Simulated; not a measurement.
Structure: a free-standing Janus 2H monolayer of ZnBrI, at its r2SCAN minimum. The sheet's in-plane cell has a = 3.833 Å, b = 3.833 Å (γ = 120.0°), and its outermost atoms lie 3.42 Å apart along the normal. Zn has 3 Br at 2.73 Å and 3 I at 2.86 Å; Br has 3 Zn at 2.73 Å; I has 3 Zn at 2.86 Å.

```cif
data_structure
_symmetry_space_group_name_H-M 'P 1'
_symmetry_Int_Tables_number 1
_cell_length_a 3.8329
_cell_length_b 3.8329
_cell_length_c 30.1968
_cell_angle_alpha 90.000
_cell_angle_beta 90.000
_cell_angle_gamma 120.000
_cell_volume 384.18
loop_
_atom_site_label
_atom_site_type_symbol
_atom_site_fract_x
_atom_site_fract_y
_atom_site_fract_z
_atom_site_occupancy
Zn1 Zn 0.33333 0.66667 0.30045 1
Br1 Br 0.66667 0.33333 0.35341 1
I1 I 0.66667 0.33333 0.24028 1
```
Two periodic directions, a and b.

5 runs of a plane-wave code on this cell differ in the functional (and in the settings that go with it). Levels are in eV from each run's valence top; v1 is the last filled band, c1 the first empty one.

Run A, mean stress +0.1 N/m (compression positive):
```tsv
point	v2	v1	c1	c2
Γ	0.00	0.00	3.34	6.24
M	-1.05	-0.99	3.10	5.38
K	-2.77	-0.90	3.80	5.43
```

Run B, mean stress 0.0 N/m (compression positive):
```tsv
point	v2	v1	c1	c2
Γ	0.00	0.00	2.21	5.54
M	-0.94	-0.91	1.86	4.30
K	-2.50	-0.80	2.48	4.26
```

Run C, mean stress +0.7 N/m (compression positive):
```tsv
point	v2	v1	c1	c2
Γ	0.00	0.00	1.70	4.77
M	-0.90	-0.88	1.45	3.87
K	-2.43	-0.76	2.07	3.85
```

Run D, mean stress -0.2 N/m (compression positive):
```tsv
point	v2	v1	c1	c2
Γ	0.00	0.00	3.67	6.69
M	-1.08	-1.01	3.37	5.66
K	-2.81	-0.93	4.07	5.69
```

Run E, mean stress -2.0 N/m (compression positive):
```tsv
point	v2	v1	c1	c2
Γ	0.00	0.00	1.51	4.66
M	-0.90	-0.88	1.30	3.72
K	-2.46	-0.76	1.94	3.73
```

Task: Match the runs to LDA, PBE, r2SCAN, PBE0, r2SCAN0.

Result: A is PBE0, B is r2SCAN, C is PBE, D is r2SCAN0, E is LDA. In order of the gap: LDA 1.30, PBE 1.45, r2SCAN 1.86, PBE0 3.10, r2SCAN0 3.37 eV.

Spin-unpolarised throughout. Whether this structure exists isn't addressed.

Spin-orbit coupling is left out, which matters wherever the heavy atoms make up the band edges.

The program warns that its thresholds are loose for a hybrid's stress.

The meshes of the hybrids are coarse, so their gaps aren't converged to the digits shown.

For some runs the program warns that the potential is rough where the density is thin, which bears on empty states near the vacuum.

Wall time of the runs with 3 atoms in the input: LDA single point, 6.1 s; PBE band structure, 7.7 s; r2SCAN single point, 15 s; PBE relaxation, 38 s; r2SCAN relaxation, 46 s; PBE0 single point, 2.9 min; r2SCAN0 single point, 3.6 min. They ran on 4 threads of Arm Neoverse V2. Launch command: `dft run input.yaml --threads 4 --pin off --max-ram 5529MiB --backend cpu --events-out ev --progress --plain --runs-dir out`. This isn't a like-for-like benchmark. The hosts were shared, and the program was a development build.
